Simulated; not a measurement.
Level of theory: DFT PBE, scalar-relativistic, plane waves, PAW. All cells share a 420 eV cutoff and Γ-centred k meshes spaced about 0.3 Å⁻¹ or finer (0.25 for metals, 2π included). No spin polarisation.

Temperature and zero-point effects are left out.

Two relaxed structures of Ga₂SiS:

A.

```cif
data_structure
_symmetry_space_group_name_H-M 'R3m:H'
_symmetry_Int_Tables_number 160
_cell_length_a 4.0379
_cell_length_b 4.0379
_cell_length_c 19.2339
_cell_angle_alpha 90.000
_cell_angle_beta 90.000
_cell_angle_gamma 120.000
_cell_volume 271.59
loop_
_atom_site_label
_atom_site_type_symbol
_atom_site_symmetry_multiplicity
_atom_site_Wyckoff_symbol
_atom_site_fract_x
_atom_site_fract_y
_atom_site_fract_z
_atom_site_occupancy
Ga1 Ga 3 a 0.00000 0.00000 0.05224 1
Ga2 Ga 3 a 0.33333 0.66667 0.23532 1
Si1 Si 3 a 0.66667 0.33333 0.26063 1
S1 S 3 a 0.33333 0.66667 0.10446 1
```

B.

```cif
data_structure
_symmetry_space_group_name_H-M 'P3m1'
_symmetry_Int_Tables_number 156
_cell_length_a 3.9984
_cell_length_b 3.9984
_cell_length_c 6.9568
_cell_angle_alpha 90.000
_cell_angle_beta 90.000
_cell_angle_gamma 120.000
_cell_volume 96.32
loop_
_atom_site_label
_atom_site_type_symbol
_atom_site_symmetry_multiplicity
_atom_site_Wyckoff_symbol
_atom_site_fract_x
_atom_site_fract_y
_atom_site_fract_z
_atom_site_occupancy
Ga1 Ga 1 c 0.66667 0.33333 0.14605 1
Ga2 Ga 1 a 0.00000 0.00000 0.75589 1
Si1 Si 1 a 0.00000 0.00000 0.10806 1
S1 S 1 b 0.33333 0.66667 0.61609 1
```

**Question.** Which would you expect to be lower, and how large is the difference?

**Answer.** A is lower, by 97 meV/atom. A has space group R3m (No. 160), 22.6 Å³/atom and no gap on its mesh; B has space group P3m1 (No. 156), 24.1 Å³/atom and no gap. Counting S or Si atoms around Ga (for each partner element, those within 1.25 times its shortest distance or 1.15 times the sum of covalent radii, where it is the nearest in units of that sum or under 1.3; a slash parts the counts of unlike sites), A has Ga 4 and B has Ga 3/4. Both come from trial cells of a structure search, whose lowest cell (P-4m2, 22.4 Å³/atom) lies 53 meV/atom below the lower of the two.

Weakly bound directions are ill-defined at this level, which has no dispersion term (P3m1), and this can change margins and order among such cells. The zero gap of R3m, P3m1 may come from the functional, which often closes small gaps, or the cell may be a true semimetal. Cells relaxed within their symmetry can be saddle points. Some types were kept out of the candidates beforehand, so the set may lack a known form.

Run times: 3 of the runs behind this (PBE cell relaxation; inputs of 4 atoms) took 93 s to 3.2 min of wall time each, on one thread of Arm Neoverse V2. Launch command: `dft run input.yaml --threads 1 --pin off --max-ram 2560MiB --backend cpu --events-out ev --progress --plain --runs-dir out`. The hosts were shared, and the program was a development build.
